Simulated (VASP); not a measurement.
The system is TaBr5.

```
Ta Br
1.0
     6.02888    0.00000    0.00000
    -3.01444    5.22117    0.00000
     0.00000    0.00000    6.67068
Ta Br
1 5
Direct
  0.00000 0.00000 0.50000
  0.33333 0.66667 0.50000
  0.66667 0.33333 0.50000
  0.50000 0.00000 0.00000
  0.00000 0.50000 0.00000
  0.50000 0.50000 0.00000
```

The cell was built by a generator and needn't be a form met in nature.

| Item | Value |
| --- | --- |
| Program | VASP 6.6.1 |
| Task | relaxation of cell and atoms |
| Functional | PBE |
| Potentials or basis | VASP PAW PBE potentials, release 64 (Ta_pv, Br) |
| Cutoff | 520 eV |
| k mesh | 3 × 3 × 2 |
| Occupations | gaussian, width 0.15 eV |
| Spin | no spin polarisation |

At the start: pressure -5.1 GPa; volume 35.00 Å³/atom.

Where does the relaxation end?

Over 7 steps the energy falls by 252.2 meV/atom and the volume is 32.50 Å³/atom (-7.1 %); space group P6/mmm (No. 191, to 0.05 Å).

The path:
```csv
step,energy change (eV),largest force (eV/Å),pressure (GPa),volume (Å³)
1,0.0000,0.0000,-5.08,209.98
2,-1.4214,0.0000,0.09,177.17
3,-1.4313,0.0000,0.73,174.89
4,-1.4309,0.0000,1.08,174.21
5,-1.4685,0.0000,0.76,177.85
6,-1.5027,0.0000,0.46,183.55
7,-1.5129,0.0000,0.05,194.99
```

Final structure:
```xyz
6
Lattice="5.4345 0.0000 0.0000 -2.7172 4.7064 0.0000 0.0000 0.0000 7.6235" Properties=species:S:1:pos:R:3 pbc="T T T"
Ta   -2.7172    4.7064    3.8118
Br    0.0000    3.1376    3.8118
Br    2.7172    1.5688    3.8118
Br    0.0000    4.7064    0.0000
Br   -1.3586    2.3532    0.0000
Br    1.3586    2.3532    0.0000
```

Caveat: the k mesh is coarse (spacing up to 0.47 Å⁻¹), so the values aren't converged; this functional lacks dispersion, which binds the layers, so the pressure and a relaxed spacing across them are unreliable.

The PBE cell relaxation behind this (6 atoms in its input) needed 98 s of wall time on one MPI rank of Intel Xeon 6975P-C (Granite Rapids). Command: `mpirun -np 1 vasp_std > vasp.out`. The host was shared with other jobs, which can slow a run.
